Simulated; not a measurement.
Input

```yaml
crystal:
  lattice:
    - [2.8077458054, 0.0, 0.0]
    - [-1.4038729027, 2.4315791948, 0.0]
    - [0.0, 0.0, 8.9872831741]
  atoms:
    - { symbol: Ti, position: [0.0, 0.0, 0.0], spin: 0.197 }
    - { symbol: Ti, position: [0.0, 0.0, 0.5], spin: 0.197 }
    - { symbol: Ti, position: [0.3333333333, 0.6666666667, 0.25], spin: -0.129 }
    - { symbol: Ti, position: [0.6666666667, 0.3333333333, 0.75], spin: -0.129 }
hamiltonian:
  xc: r2scan
  pseudopotentials:
    kind: paw
    paw:
      Ti: "pseudopotentials/Ti.paw"
basis:
  ecutwfc: 500
  fft_grid_basis: typed
kpoints:
  mp_grid: { grid: [16, 16, 5], shift: [0, 0, 0] }
magnetization:
  spin_polarized: true
scf:
  occupations: { method: fermi_dirac, width: 0.05 }
output:
  stress: true
```

and its output:

```
Engine: dft, x86_64-unknown-linux-gnu
Pseudopotentials: kind: paw
Pseudopotential: Ti, paw, valence charge 12, recommended cutoff 500 eV (meta_gga) 
Functional definition: r2SCAN
  parameter k0 = 0.174
  parameter k1 = 0.065
  parameter a1 = 4.9479
  exchange = r2scan_x(k0 = k0, k1 = k1, a1 = a1)
  correlation = r2scan_c
Crystal: 4 atoms, lattice volume = 61.358 Å³
Basis set: ecut = 500 eV, 1557 PW (Γ), exchange–correlation on 96×96×288 points (64 copies of the dense FFT grid, shifted against one another)
Bands: 30, of which v1, the nominal top of the filled ones, is band 24 counted from 1 (23 counted from 0)
Symmetry: 24 space group operations
Space group: P63/mmc (ITA 194), of the structure as read, at distance tolerance 3.9e-5 Å
Magnetic group: BNS 194.263 (UNI 1493), of the structure as read, at distance tolerance 3.9e-5 Å
k-points: 90 of 1280
Non-local potential: Ti, projectors of the file, l = 0: 3, l = 1: 2, l = 2: 3, l = 3: 1
PAW form: soft (Blöchl's): semilocal exchange-correlation on the pseudo side does not see the compensation charge
PAW frozen core: Ti, regenerated for the run's functional (the file was generated under x = pbe(κ = 0.804, μ = 0.2195149727645171), c = pbe(β = 0.06672455060314922))
PAW one-centre angular grid: Ti, 590 points (default); XC on 160 Gauss nodes
Initial density: superposition of atomic densities (chi_scale 0.1, normalization cell)
Starting moments: Σ|m| = 0.652 μB on 4 of 4 sites
Initial wavefunctions: pseudopotential atomic-orbital guess
Functional: x = r2scan, c = r2scan; τ floored in thin density (d = 2e-4 eV/Å³)
SCF iter   1: F=—  HF=-10017.759595 eV  |F-HF|=—  |Δ(HF+E_count)|=         —  Δρ=3.47e-2 (↑3.47e-2 ↓3.33e-2)  dr2=2.75e0  dr2_τ=1.52e-2  dr2_m=1.06e-2  M=0.104 μB ∫|m|=0.420 μB  β_m=1.00  ethr=3.10e-3  ⟨swp⟩=4.2  Hψ=20787  notcnv=0
Mixer restart at iter 1: flushing history
spin=Collinear: Kerker preconditioning applied to the charge; magnetization (m = ρ↑ − ρ↓) channel mixes plain (no charge-response kernel on spin).
SCF iter   2: F=—  HF=-10016.991451 eV  |F-HF|=—  |Δ(HF+E_count)|=   7.68e-1  Δρ=2.17e-2 (↑2.17e-2 ↓2.17e-2)  dr2=1.17e0  dr2_τ=4.31e-3  dr2_m=1.30e-4  M=0.108 μB ∫|m|=0.421 μB  β_m=0.30  ethr=3.10e-3  ⟨swp⟩=2.4  Hψ=10083  notcnv=0  κ⁻¹=1.0e0(r=1)
SCF iter   3: F=—  HF=-10016.638363 eV  |F-HF|=—  |Δ(HF+E_count)|=   3.53e-1  Δρ=7.59e-3 (↑7.41e-3 ↓7.59e-3)  dr2=5.24e-2  dr2_τ=1.71e-3  dr2_m=8.84e-3  M=0.101 μB ∫|m|=0.396 μB  β_m=0.94  ethr=2.43e-3  ⟨swp⟩=3.2  Hψ=10784  notcnv=0  κ⁻¹=2.8e-2(r=2)
...
SCF converged after 18 iterations
Magnetization: 0.0000 μB (24.0000 up, 24.0000 down)
Absolute magnetization: 0.0001 μB (∫|ρ↑−ρ↓|, with the PAW one-centre terms)
Spin contamination: 0.0000 ħ² per cell (⟨S²⟩ above its minimum at these occupations)
Per-site moments (μB) at R_I (Å): [(1.616068732727193e-5, 1.1428569777258049), (1.6160687327268432e-5, 1.1428569777258049), (-1.2376240694842597e-5, 1.1428569777258049), (-1.237624069475193e-5, 1.1428569777258049)]
Free energy (F): -10016.885518 eV
Harris-Foulkes:  -10016.885518 eV  (|F-HF|=1.82e-11)
Internal energy: -10016.847112 eV  (E = F + TS)
E sigma→0 (E₀):  -10016.866315 eV
Entropy (-TS):   -0.038406 eV (-9.601 meV/atom)
Fermi energy:    15.390321 eV
--- Per-component energies (eV) ---
  E_band       = -577.021938
  E_kinetic    = 1104.387270
  E_local      = -2963.885530  (includes V_loc(G=0)·N_el)
  E_nonlocal   = 30.679490
  E_hartree    = 1238.334158
  E_xc         = -375.622689
  E_vxc        = -537.294781  (∫ρ·V_xc dr)
  E_paw        = -4229.383736  (= ΣΔE_a)
  E_vpaw       = -724.528465  (= ΣTr[D̂ρ^β])
  E_aug_tail   = 0.000370  (compensation charges beyond the density's cutoff)
  E_vtau       = 36.951140  (kinetic-family band-sum trace: ∫τ·v_τ [+ j·A + Jᵃ·Aᵃ] dr)
  E_ewald      = -4820.342616
  E_core_change = -1.013829  (= ΣΔE_core)
  E_smearing   = -0.038406  (= −TS)
  E_closure    = 0.000000  (closes the sum)
  Σ components = -10016.885518   (vs F -10016.885518, Δ=0.00e0)
--- Stress (GPa, compression-positive) ---
       18.485910      -0.000000      -0.000000
        0.000000      18.485910       0.000000
       -0.000000       0.000000      17.557880
  P = ⅓ Tr σ = 18.1766 GPa (181.766 kbar)
--- Band table (eV; the first three rows and the last of 180) ---
  k-point 0 ↑: bands = ["-43.5477", "-43.4449", "-43.4255", "-43.3204", "-19.2385", "-18.7349", "-18.6991", "-18.3103", "-18.3103", "-18.2619", "-18.2619", "-18.2110", "-18.2110", "-18.1676", "-18.1617", "-18.1617", "8.5991", "10.6818", "10.7110", "12.2993", "15.4496", "15.5082", "16.2139", "16.2139", "16.2995", "16.2995", "16.3766", "16.5059", "16.6793", "16.6793"]
  k-point 1 ↑: bands = ["-43.5423", "-43.4714", "-43.3988", "-43.3261", "-19.2136", "-18.8817", "-18.5495", "-18.3072", "-18.3072", "-18.2697", "-18.2697", "-18.2030", "-18.2030", "-18.1952", "-18.1649", "-18.1649", "8.6973", "10.0335", "11.3390", "12.2678", "15.3801", "15.7142", "16.2119", "16.2447", "16.2447", "16.3333", "16.3333", "16.4403", "16.6278", "16.6278"]
  k-point 2 ↑: bands = ["-43.5266", "-43.5020", "-43.3676", "-43.3424", "-19.1410", "-19.0269", "-18.3974", "-18.2981", "-18.2981", "-18.2846", "-18.2846", "-18.2748", "-18.1880", "-18.1880", "-18.1742", "-18.1742", "8.9855", "9.4432", "11.8442", "12.1414", "15.5037", "15.8386", "15.9960", "16.2573", "16.3276", "16.3276", "16.3948", "16.3948", "16.5483", "16.5483"]
  k-point 89 ↓: bands = ["-43.3015", "-43.3005", "-43.2786", "-43.2776", "-18.9744", "-18.9432", "-18.9392", "-18.9014", "-18.7646", "-18.7266", "-18.7053", "-18.6610", "-18.4862", "-18.4239", "-18.3826", "-18.3786", "13.5625", "13.5788", "13.8488", "13.8491", "13.9979", "14.0046", "14.1744", "14.1791", "15.4201", "15.4322", "15.5294", "15.6283", "17.4164", "17.4394"]
```

Run time: a run of the r2SCAN equation of state behind this (4 atoms in its input) took 28 s on 2 threads of Intel Xeon Platinum 8488C (Sapphire Rapids), with a peak memory of 0.74 GiB. Launch command: `dft run input.yaml --threads 2 --pin off --max-ram 6144MiB --backend cpu --events-out ev --progress --plain --runs-dir out`. The host was shared with other jobs. The program was a development build.
